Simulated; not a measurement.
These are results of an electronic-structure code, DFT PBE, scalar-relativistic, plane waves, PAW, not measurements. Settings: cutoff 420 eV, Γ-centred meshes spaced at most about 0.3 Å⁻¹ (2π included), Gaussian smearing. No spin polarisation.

Each guess is relaxed in cell and atoms at zero pressure, on a coarse mesh first where it starts far from rest and then on a converged one. The steps can't lower the symmetry of the start, but it can rise. Energies are static (0 K, no zero-point motion).

Two unrelaxed guesses for Zn2CdO3:

A.

```
CELL_PARAMETERS angstrom
3.38242 0.00000 0.00000
-1.69121 2.92926 0.00000
0.00000 0.00000 16.25048
ATOMIC_POSITIONS crystal
Zn 0.33333 0.66667 0.00000
Zn 0.33333 0.66667 0.33333
Zn 0.66667 0.33333 0.50000
Zn 0.66667 0.33333 0.83333
Cd 0.33333 0.66667 0.66667
Cd 0.66667 0.33333 0.16667
O 0.33333 0.66667 0.12737
O 0.33333 0.66667 0.46070
O 0.33333 0.66667 0.79403
O 0.66667 0.33333 0.29403
O 0.66667 0.33333 0.62737
O 0.66667 0.33333 0.96070
```

B.

```
CELL_PARAMETERS angstrom
3.36051 0.00000 0.00000
-1.68025 2.91029 0.00000
0.00000 0.00000 8.23153
ATOMIC_POSITIONS crystal
Zn 0.00000 0.00000 0.00000
Zn 0.66667 0.33333 0.33333
Cd 0.33333 0.66667 0.66667
O 0.33333 0.66667 0.91667
O 0.66667 0.33333 0.58333
O 0.00000 0.00000 0.25000
```

Question: Do they relax into the same structure? If not, which is lower?

Answer: No. A ends lower, by 7 meV/atom. A: P6_3mc at 13.4 Å³/atom → P6_3mc at 13.7 Å³/atom; B: P3m1 at 13.4 Å³/atom → P3m1 at 13.7 Å³/atom. Counting O atoms around Cd and Zn (those within 1.25 times the shortest such distance or 1.15 times the sum of covalent radii, 1.27 where that leaves under three), the end of A and the end of B both have Zn 4, Cd 4. End of A. Conventional cell: a = 3.374 Å, c = 16.706 Å. Zn on its first site is surrounded by 4 O at 1.97–2.04 Å; around Cd lie 4 O at 2.17–2.23 Å; around O on its first site lie 1 Zn at 1.97 Å and 3 Cd at 2.17 Å; 3 more sites not described. End of B. Conventional cell: a = 3.358 Å, c = 8.417 Å. Around Zn on its first site lie 4 O at 1.99–2.04 Å; Cd has 4 O at 2.17–2.22 Å; around O on its first site lie 3 Zn at 2.04 Å and 1 Cd at 2.22 Å; 3 more sites not described.

Ends held by symmetry can be saddle points. Neither end is the lowest form computed: that has Zn and Cd ordered on zinc blende sites, space group I-4m2 (No. 119) and lies 14 meV/atom below the better end. Some structure types and database cells were kept out of the candidates from the start, so a known form may be missing.
